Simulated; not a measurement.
input.yaml

```yaml
crystal:
  lattice:
    - [2.4214045604, 0.0, 0.0]
    - [0.0, 2.4214045604, 0.0]
    - [0.0, 0.0, 3.6811585483]
  atoms:
    - { symbol: Fe, position: [1.0, 1.0, 0.0], spin: 1.551 }
    - { symbol: Fe, position: [0.5, 0.5, 0.5], spin: -1.551 }
hamiltonian:
  xc: pbe
  pseudopotentials:
    kind: paw
    paw:
      Fe: "pseudopotentials/Fe.paw"
basis:
  ecutwfc: 420
  fft_grid_basis: typed
kpoints:
  mp_grid: { grid: [21, 21, 14], shift: [0, 0, 0] }
magnetization:
  spin_polarized: true
scf:
  occupations: { method: fermi_dirac, width: 0.05 }
```

Terminal output

```
Engine: dft, x86_64-unknown-linux-gnu
Pseudopotentials: kind: paw
Pseudopotential: Fe, paw, valence charge 16, recommended cutoff 420 eV (normal) 
Functional definition: PBE
  parameter kappa = 0.804
  parameter beta = 0.06672455060314922
  exchange = pbe_x(kappa = kappa, mu = beta*pi^2/3)
  correlation = pbe_c(beta = beta)
Crystal: 2 atoms, lattice volume = 21.583 Å³
Basis set: ecut = 420 eV, 405 PW (Γ)
Bands: 22, of which v1, the nominal top of the filled ones, is band 16 counted from 1 (15 counted from 0)
Symmetry: 16 space group operations
Space group: P4/mmm (ITA 123), of the structure as read, at distance tolerance 2.8e-5 Å
Magnetic group: BNS 123.350 (UNI 1010), of the structure as read, at distance tolerance 2.8e-5 Å
k-points: 528 of 6174
Non-local potential: Fe, projectors of the file, l = 0: 3, l = 1: 2, l = 2: 3, l = 3: 1
PAW form: soft (Blöchl's): semilocal exchange-correlation on the pseudo side does not see the compensation charge
PAW one-centre angular grid: Fe, 590 points (default); XC on 64 Gauss nodes
Initial density: superposition of atomic densities (chi_scale 0.1, normalization cell)
Starting moments: Σ|m| = 3.102 μB on 2 of 2 sites
Starting magnetic order: antiferromagnet; a translation exchanges its spin sublattices: spin-degenerate at every k-point
Initial wavefunctions: pseudopotential atomic-orbital guess
Functional: x = pbe(κ = 0.804, μ = 0.2195149727645171), c = pbe(β = 0.06672455060314922)
the translation (0.5, 0.5, 0.5) carries every atom to within crystal.symmetry.tolerance of an atom of its element with the starting moment reversed, but both spin channels are solved: the dense FFT box has an odd point count along it
SCF iter   1: F=—  HF=-8961.332623 eV  |F-HF|=—  |Δ(HF+E_count)|=         —  Δρ=8.76e-2 (↑8.76e-2 ↓8.76e-2)  dr2=3.92e0  dr2_m=1.30e-1  M=-0.000 μB ∫|m|=2.631 μB  β_m=0.30  ethr=3.10e-3  ⟨swp⟩=4.7  Hψ=87296  notcnv=0
Mixer restart at iter 1: flushing history
SCF iter   2: F=—  HF=-8959.845578 eV  |F-HF|=—  |Δ(HF+E_count)|=    1.49e0  Δρ=3.58e-2 (↑3.58e-2 ↓3.58e-2)  dr2=4.76e-1  dr2_m=1.06e-1  M=-0.000 μB ∫|m|=3.050 μB  β_m=0.36  ethr=3.10e-3  ⟨swp⟩=2.9  Hψ=48003  notcnv=0  defer=88
SCF iter   3: F=—  HF=-8960.165646 eV  |F-HF|=—  |Δ(HF+E_count)|=   3.20e-1  Δρ=2.51e-2 (↑2.51e-2 ↓2.51e-2)  dr2=1.40e-2  dr2_m=1.14e-1  M=-0.000 μB ∫|m|=3.240 μB  β_m=0.65  ethr=1.49e-3  ⟨swp⟩=2.2  Hψ=35767  notcnv=0  defer=84
SCF iter   4: F=—  HF=-8960.700247 eV  |F-HF|=—  |Δ(HF+E_count)|=   5.35e-1  Δρ=1.50e-2 (↑1.50e-2 ↓1.50e-2)  dr2=4.43e-2  dr2_m=2.75e-2  M=-0.000 μB ∫|m|=3.251 μB  β_m=0.82  ethr=4.36e-5  ⟨swp⟩=2.9  Hψ=51228  notcnv=0  defer=78
SCF iter   5: F=—  HF=-8960.806571 eV  |F-HF|=—  |Δ(HF+E_count)|=   1.06e-1  Δρ=1.62e-3 (↑1.14e-3 ↓1.62e-3)  dr2=2.87e-4  dr2_m=2.75e-4  M=0.001 μB ∫|m|=3.191 μB  β_m=0.87  ethr=4.36e-5  ⟨swp⟩=2.8  Hψ=50488  notcnv=0  defer=42
SCF iter   6: F=—  HF=-8960.808826 eV  |F-HF|=—  |Δ(HF+E_count)|=   2.26e-3  Δρ=1.69e-3 (↑1.65e-3 ↓1.69e-3)  dr2=2.31e-3  dr2_m=6.05e-6  M=-0.003 μB ∫|m|=3.193 μB  β_m=0.87  ethr=8.95e-7  ⟨swp⟩=2.0  Hψ=47598  notcnv=0  defer=41
SCF iter   7: F=—  HF=-8960.808660 eV  |F-HF|=—  |Δ(HF+E_count)|=   1.66e-4  Δρ=2.54e-4 (↑1.79e-4 ↓2.54e-4)  dr2=1.77e-5  dr2_m=3.97e-6  M=-0.000 μB ∫|m|=3.193 μB  β_m=0.85  ethr=8.95e-7  ⟨swp⟩=2.6  Hψ=41083  notcnv=0  defer=41
SCF iter   8: F=—  HF=-8960.808657 eV  |F-HF|=—  |Δ(HF+E_count)|=   3.26e-6  Δρ=5.87e-5 (↑5.87e-5 ↓3.28e-5)  dr2=2.50e-7  dr2_m=3.91e-7  M=0.000 μB ∫|m|=3.193 μB  β_m=0.93  ethr=5.52e-8  ⟨swp⟩=2.1  Hψ=29628  notcnv=0  defer=41
SCF iter   9: F=—  HF=-8960.808657 eV  |F-HF|=—  |Δ(HF+E_count)|=   3.44e-8  Δρ=1.74e-5 (↑1.55e-5 ↓1.74e-5)  dr2=2.66e-8  dr2_m=4.43e-8  M=0.000 μB ∫|m|=3.193 μB  β_m=0.96  ethr=7.80e-10  ⟨swp⟩=2.2  Hψ=34122  notcnv=0  defer=41
SCF iter  10: F=—  HF=-8960.808657 eV  |F-HF|=—  |Δ(HF+E_count)|=   2.41e-8  Δρ=1.22e-5 (↑1.22e-5 ↓1.21e-5)  dr2=8.46e-8  dr2_m=1.90e-10  M=0.000 μB ∫|m|=3.193 μB  β_m=0.88  ethr=8.31e-11  ⟨swp⟩=2.0  Hψ=39775  notcnv=0  defer=41
SCF iter  11: F=-8960.808657 eV  HF=-8960.808657 eV  |F-HF|=1.25e-8  |Δ(HF+E_count)|=   1.01e-8  Δρ=4.35e-6 (↑3.28e-6 ↓4.35e-6)  dr2=1.34e-8  dr2_m=3.25e-10  M=-0.000 μB ∫|m|=3.193 μB  ethr=8.31e-11  ⟨swp⟩=1.0  Hψ=65270  notcnv=0
SCF 1 converged in 11 iterations: F = -8960.808657 eV  dr2 = 1.34e-8
SCF converged after 11 iterations
Magnetization: -0.0000 μB (16.0000 up, 16.0000 down)
Absolute magnetization: 3.1933 μB (∫|ρ↑−ρ↓|)
Spin contamination: 1.1644 ħ² per cell (⟨S²⟩ above its minimum at these occupations)
Per-site moments (μB) at R_I (Å): [(1.5368123912764442, 0.9988293811650001), (-1.5368128141335966, 0.9988293811650001)]
Free energy (F): -8960.808657 eV
Harris-Foulkes:  -8960.808657 eV  (|F-HF|=1.25e-8)
Internal energy: -8960.788701 eV  (E = F + TS)
E sigma→0 (E₀):  -8960.798679 eV
Entropy (-TS):   -0.019956 eV (-9.978 meV/atom)
Fermi energy:    19.930814 eV
--- Per-component energies (eV) ---
  E_band       = -392.587544
  E_kinetic    = 705.025083
  E_local      = -3995.460224  (includes V_loc(G=0)·N_el)
  E_nonlocal   = 430.992340
  E_hartree    = 1682.689299
  E_xc         = -237.496028
  E_vxc        = -305.952115  (∫ρ·V_xc dr)
  E_paw        = -2729.097858  (= ΣΔE_a)
  E_vpaw       = -592.569343  (= ΣTr[D̂ρ^β])
  E_aug_tail   = 0.001557  (compensation charges beyond the density's cutoff)
  E_ewald      = -4817.442869
  E_smearing   = -0.019956  (= −TS)
  E_closure    = 0.000000  (closes the sum)
  Σ components = -8960.808657   (vs F -8960.808657, Δ=0.00e0)
```

Launched by

```sh
dft run input.yaml --threads 1 --pin off --max-ram 3584MiB --backend cpu --events-out ev --progress --plain --runs-dir out
```

On 1 thread of Intel(R) Xeon(R) Platinum 8259CL CPU @ 2.50GHz (Skylake/Cascade Lake) (shared host) this took about 64 s of wall time and 59 s of CPU time.
